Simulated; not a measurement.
# ScH3 (BiF3 type): other levels of theory at one geometry

An exercise on one series of results from a longer session: the logs are not shown, and one member is left open.

Program: an electronic-structure code. Level of theory: DFT at several levels, plane waves, PAW. These are calculated values, not measurements.

1 further run of the same task is left out (set aside as unsound or not needed). Runs told in other sessions of the task aren't counted.

### The system as given

It takes space group Fm-3m (No. 225, cubic). The conventional cell has a = 4.760 Å, b = 4.760 Å, c = 4.760 Å, α = 90.00°, β = 90.00°, γ = 90.00°. Around Sc (site symmetry m-3m) lie 8 H at 2.06 Å. H (site symmetry m-3m) has 8 H at 2.06 Å in its first shell of neighbours. H (site symmetry -43m) has 4 Sc at 2.06 Å and 4 H at 2.06 Å in its first shell of neighbours.

As a file:

```xyz
4
Lattice="0.0000 2.3798 2.3798 2.3798 0.0000 2.3798 2.3798 2.3798 0.0000" Properties=species:S:1:pos:R:3 pbc="T T T"
Sc    0.0000    0.0000    0.0000
H     2.3798    2.3798    2.3798
H     1.1899    1.1899    1.1899
H     3.5697    3.5697    3.5697
```

An earlier run at PBE left this cell at 6.739 Å³/atom and -0.03 GPa (12×12×12 mesh), metallic.

Levels to run: PBE+SOC; r²SCAN; PBEsol; LDA. Hardware: 2 threads of Arm Neoverse V2, shared host.

The first run:

input.yaml

```yaml
crystal:
  lattice:
    - [0.0, 2.3797777876, 2.3797777876]
    - [2.3797777876, 0.0, 2.3797777876]
    - [2.3797777876, 2.3797777876, 0.0]
  atoms:
    - { symbol: Sc, position: [0.0, 0.0, 0.0] }
    - { symbol: H, position: [0.5, 0.5, 0.5] }
    - { symbol: H, position: [0.25, 0.25, 0.25] }
    - { symbol: H, position: [0.75, 0.75, 0.75] }
basis:
  ecutwfc: 420
  ecutrho_ratio: 4
kpoints:
  mp_grid: { grid: [12, 12, 12] }
hamiltonian:
  xc: pbe
scf:
  occupations: { method: gaussian, width: 0.05 }
output:
  forces: true
  stress: true
  eigenvalues: true
  populations: true
  dos: { projected: true, de: 0.02 }
  write_density: true
  write_potential: true
  elf: true
  volumetric_format: npy
magnetization:
  noncollinear: true
  spin_orbit: true
```

Started as:

```sh
> dft run input.yaml --threads 2 --pin off --max-ram 2662MiB --backend cpu --events-out ev --progress --plain --runs-dir out
```

Steps of the session up to this table: PBE+SOC; r²SCAN; PBEsol; LDA.

One table of the session follows, with a row left open; its other results are not shown here.

```
  level  pressure (GPa)
    PBE             0.0
    LDA            -7.0
 PBEsol               ?
PBE+SOC             0.0
 r²SCAN            -0.9
```

Estimate the missing values for PBEsol.

**Answer.** pressure (GPa): -3.9. In the column «pressure (GPa)» it lies between LDA (-7.0) and r²SCAN (-0.9).

The pressure runs from -7.0 GPa (LDA) to 0.0 GPa (PBE); a negative pressure means that level wants a smaller cell, a positive one a larger cell. Total energies of different levels have different zeros and can't be compared.

Wall times with 4 atoms in the input: LDA single point, 0.8 s; PBEsol single point, 0.81 s; r2SCAN single point, 2.1 s; PBE single point with spin-orbit coupling, 4.7 s; PBE single point, 9.4 s. They ran on 2 threads of Arm Neoverse V2. Each time covers all that its run computed. The machines were shared, and the program was a development build.
